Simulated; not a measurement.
input.yaml

```yaml
crystal:
  lattice:
    - [14.0, 0.0, 0.0]
    - [0.0, 14.4, 0.0]
    - [0.0, 0.0, 14.8]
  atoms:
    - { symbol: Au, position: [0.5, 0.5, 0.5], spin: 3.0 }
  symmetry: { detect: false, time_reversal: true }
hamiltonian:
  xc: lda
  pseudopotentials:
    kind: paw
    paw:
      Au: "pseudopotentials/Au.paw"
basis:
  ecutwfc: 420
  fft_grid_basis: typed
kpoints:
  mp_grid: { grid: [1, 1, 1], shift: [0, 0, 0] }
magnetization:
  spin_polarized: true
scf:
  occupations: { method: fermi_dirac, width: 0.01 }
```

Terminal output

```
Warning: the record states the generating functional pbe (its physics header spells it `PBE`), which answers neither for hamiltonian.xc's functional nor for the lda family's — results may be inconsistent (PPs are generated against a specific XC)
Engine: dft, x86_64-unknown-linux-gnu
Pseudopotentials: kind: paw
Pseudopotential: Au, paw, valence charge 19, recommended cutoff 420 eV (normal) 
Functional definition: SPW92
  exchange = slater_x
  correlation = pw_c
Crystal: 1 atoms, lattice volume = 2983.680 Å³
Basis set: ecut = 420 eV, 58327 PW (Γ)
Bands: 15, of which v1, the nominal top of the filled ones, is band 10 counted from 1 (9 counted from 0)
Symmetry: 1 space group operations
k-points: 1
Non-local potential: Au, projectors of the file, l = 0: 3, l = 1: 2, l = 2: 2, l = 3: 1
PAW form: soft (Blöchl's): semilocal exchange-correlation on the pseudo side does not see the compensation charge
PAW frozen core: Au, regenerated for the run's functional, and the local potential with it (the file was generated under x = pbe(κ = 0.804, μ = 0.2195149727645171), c = pbe(β = 0.06672455060314922))
PAW one-centre angular grid: Au, 590 points (default); XC on 64 Gauss nodes
Initial density: superposition of atomic densities (neutral atoms: chi_scale 0, normalization atom)
Starting moments: Σ|m| = 3 μB on 1 of 1 site
Initial wavefunctions: pseudopotential atomic-orbital guess
Functional: x = slater, c = lda
iter 1 solved again at ethr=1.24e-5 eV; its pass at ethr=3.10e-3 eV (dr2=2.35e-3 eV) is discarded
SCF iter   1: F=—  HF=-12859.660808 eV  |F-HF|=—  |Δ(HF+E_count)|=         —  Δρ=1.27e-2 (↑1.27e-2 ↓1.25e-2)  dr2=2.52e-3  dr2_m=4.35e0  M=1.000 μB ∫|m|=1.000 μB  β_m=0.30  ethr=1.24e-5  ⟨swp⟩=3.5  Hψ=271  notcnv=0
spin=Collinear: Resta preconditioning applied to the charge; magnetization (m = ρ↑ − ρ↓) channel mixes plain (no charge-response kernel on spin).
SCF iter   2: F=—  HF=-12860.121556 eV  |F-HF|=—  |Δ(HF+E_count)|=   4.61e-1  Δρ=9.08e-3 (↑9.08e-3 ↓9.08e-3)  dr2=7.62e-4  dr2_m=2.25e0  M=1.000 μB ∫|m|=1.000 μB  β_m=0.30  ethr=1.24e-5  ⟨swp⟩=5.0  Hψ=85  notcnv=0
SCF iter   3: F=—  HF=-12860.361059 eV  |F-HF|=—  |Δ(HF+E_count)|=   2.40e-1  Δρ=6.54e-3 (↑6.54e-3 ↓6.54e-3)  dr2=1.54e-4  dr2_m=1.17e0  M=1.000 μB ∫|m|=1.000 μB  β_m=0.30  ethr=4.01e-6  ⟨swp⟩=5.5  Hψ=91  notcnv=0
SCF iter   4: F=—  HF=-12860.486025 eV  |F-HF|=—  |Δ(HF+E_count)|=   1.25e-1  Δρ=4.72e-3 (↑4.72e-3 ↓4.71e-3)  dr2=4.16e-6  dr2_m=6.08e-1  M=1.000 μB ∫|m|=1.001 μB  β_m=0.30  ethr=8.09e-7  ⟨swp⟩=3.0  Hψ=79  notcnv=0  defer=1
SCF iter   5: F=—  HF=-12860.551395 eV  |F-HF|=—  |Δ(HF+E_count)|=   6.54e-2  Δρ=3.40e-3 (↑3.40e-3 ↓3.40e-3)  dr2=1.24e-6  dr2_m=3.17e-1  M=1.000 μB ∫|m|=1.009 μB  β_m=0.30  ethr=2.19e-8  ⟨swp⟩=3.0  Hψ=67  notcnv=0  defer=1
SCF iter   6: F=—  HF=-12860.585679 eV  |F-HF|=—  |Δ(HF+E_count)|=   3.43e-2  Δρ=2.46e-3 (↑2.45e-3 ↓2.46e-3)  dr2=1.05e-6  dr2_m=1.65e-1  M=1.000 μB ∫|m|=1.017 μB  β_m=0.30  ethr=6.55e-9  ⟨swp⟩=4.0  Hψ=77  notcnv=0  defer=1
Mixer restart at iter 6: flushing history
spin-set hold released at iteration 6 (site moments contracting): the magnetisation degrees of freedom join the quasi-Newton model from the next iteration; the mixer history was flushed
SCF iter   7: F=—  HF=-12860.603703 eV  |F-HF|=—  |Δ(HF+E_count)|=   1.80e-2  Δρ=1.78e-3 (↑1.77e-3 ↓1.78e-3)  dr2=1.41e-6  dr2_m=8.61e-2  M=1.000 μB ∫|m|=1.024 μB  β_m=0.65  ethr=5.53e-9  ⟨swp⟩=3.5  Hψ=62  notcnv=0  defer=1
SCF iter   8: F=—  HF=-12860.623863 eV  |F-HF|=—  |Δ(HF+E_count)|=   2.02e-2  Δρ=2.14e-5 (↑1.77e-5 ↓2.14e-5)  dr2=3.85e-7  dr2_m=1.03e-5  M=1.000 μB ∫|m|=1.049 μB  β_m=0.82  ethr=5.53e-9  ⟨swp⟩=5.0  Hψ=100  notcnv=0  defer=1
SCF iter   9: F=—  HF=-12860.623879 eV  |F-HF|=—  |Δ(HF+E_count)|=   1.64e-5  Δρ=5.82e-6 (↑5.82e-6 ↓4.89e-6)  dr2=1.03e-7  dr2_m=7.63e-7  M=1.000 μB ∫|m|=1.050 μB  β_m=0.91  ethr=2.02e-9  ⟨swp⟩=3.0  Hψ=63  notcnv=0  defer=1
SCF iter  10: F=—  HF=-12860.623881 eV  |F-HF|=—  |Δ(HF+E_count)|=   1.42e-6  Δρ=1.94e-6 (↑1.83e-6 ↓1.94e-6)  dr2=4.71e-7  dr2_m=7.98e-10  M=1.000 μB ∫|m|=1.050 μB  β_m=0.66  ethr=5.26e-10  ⟨swp⟩=3.0  Hψ=63  notcnv=0
iter 11 did not close the SCF: its close was put off for the exchange–correlation potential of the local minority spin (scf_convergence_deferred on its scf_iter line)
SCF iter  11: F=-12860.623881 eV  HF=-12860.623881 eV  |F-HF|=9.68e-10  |Δ(HF+E_count)|=   1.58e-7  Δρ=1.24e-7 (↑1.24e-7 ↓7.92e-8)  dr2=5.67e-10  dr2_m=1.33e-10  M=1.000 μB ∫|m|=1.050 μB  β_m=0.76  ethr=5.26e-10  ⟨swp⟩=1.0  Hψ=86  notcnv=0
iter 12 met the thresholds in force, and the SCF goes on: an eigenvalue changes by 5.84 meV, over its tolerance of 1.00 meV (output.eigenvalues, Limitations)
SCF iter  12: F=-12860.623881 eV  HF=-12860.623881 eV  |F-HF|=1.76e-10  |Δ(HF+E_count)|=   1.80e-7  Δρ=1.24e-8 (↑1.24e-8 ↓7.11e-9)  dr2=3.59e-12  dr2_m=2.01e-12  M=1.000 μB ∫|m|=1.050 μB  β_m=0.80  ethr=2.98e-12  ⟨swp⟩=1.0  Hψ=82  notcnv=0
SCF iter  13: F=-12860.623881 eV  HF=-12860.623881 eV  |F-HF|=1.82e-12  |Δ(HF+E_count)|=  1.64e-10  Δρ=1.23e-9 (↑1.23e-9 ↓1.04e-9)  dr2=1.07e-13  dr2_m=1.46e-14  M=1.000 μB ∫|m|=1.050 μB  ethr=1.00e-12  ⟨swp⟩=1.0  Hψ=67  notcnv=0
SCF 1 converged in 13 iterations: F = -12860.623881 eV  dr2 = 1.07e-13
iteration 13: the least curvature of the free energy that was read at this close is 0.779 (0.912 in the run's own bands): not negative
SCF converged after 13 iterations
an eigenvalue changed by more than its tolerance at an iteration that met the thresholds in force, so the SCF went on 1 time: the last check found none over its tolerance
Magnetization: 1.0000 μB (10.0000 up, 9.0000 down)
Absolute magnetization: 1.0411 μB (∫|ρ↑−ρ↓|, with the PAW one-centre terms)
Spin contamination: 0.0007 ħ² per cell (⟨S²⟩ above its minimum at these occupations)
Per-site moments (μB) at R_I (Å): [(0.9999943862040727, 5.775)]
Free energy (F): -12860.623881 eV
Harris-Foulkes:  -12860.623881 eV  (|F-HF|=1.82e-12)
Internal energy: -12860.623881 eV  (E = F + TS)
E sigma→0 (E₀):  -12860.623881 eV
Fermi energy:    -5.892741 eV
--- Per-component energies (eV) ---
  E_band       = -651.465960
  E_kinetic    = 607.996283
  E_local      = -6083.952479  (includes V_loc(G=0)·N_el)
  E_nonlocal   = 84.774795
  E_hartree    = 2690.289680
  E_xc         = -221.841957
  E_vxc        = -268.653804  (∫ρ·V_xc dr)
  E_paw        = -9426.564682  (= ΣΔE_a)
  E_vpaw       = -372.211435  (= ΣTr[D̂ρ^β])
  E_aug_tail   = 0.001314  (compensation charges beyond the density's cutoff)
  E_ewald      = -511.849552
  E_core_change = 0.522718  (= ΣΔE_core)
  E_smearing   = -0.000000  (= −TS)
  E_closure    = 0.000000  (closes the sum)
  Σ components = -12860.623881   (vs F -12860.623881, Δ=0.00e0)
--- Band table (eV) ---
  k-point 0 ↑: bands = ["-108.4525", "-59.8457", "-59.8457", "-59.8457", "-7.0728", "-7.0728", "-7.0727", "-7.0727", "-7.0727", "-6.1842", "-0.9065", "-0.9056", "-0.9045", "0.0352", "0.7295"]
  k-point 0 ↓: bands = ["-108.4270", "-59.8015", "-59.8015", "-59.8015", "-6.8194", "-6.8194", "-6.8193", "-6.8193", "-6.8193", "-5.6013", "-0.5085", "-0.5067", "-0.5044", "0.0539", "0.7393"]
```

Run time: the run behind this took 11 s of wall time on 2 threads (processor not recorded). The program was a development build.
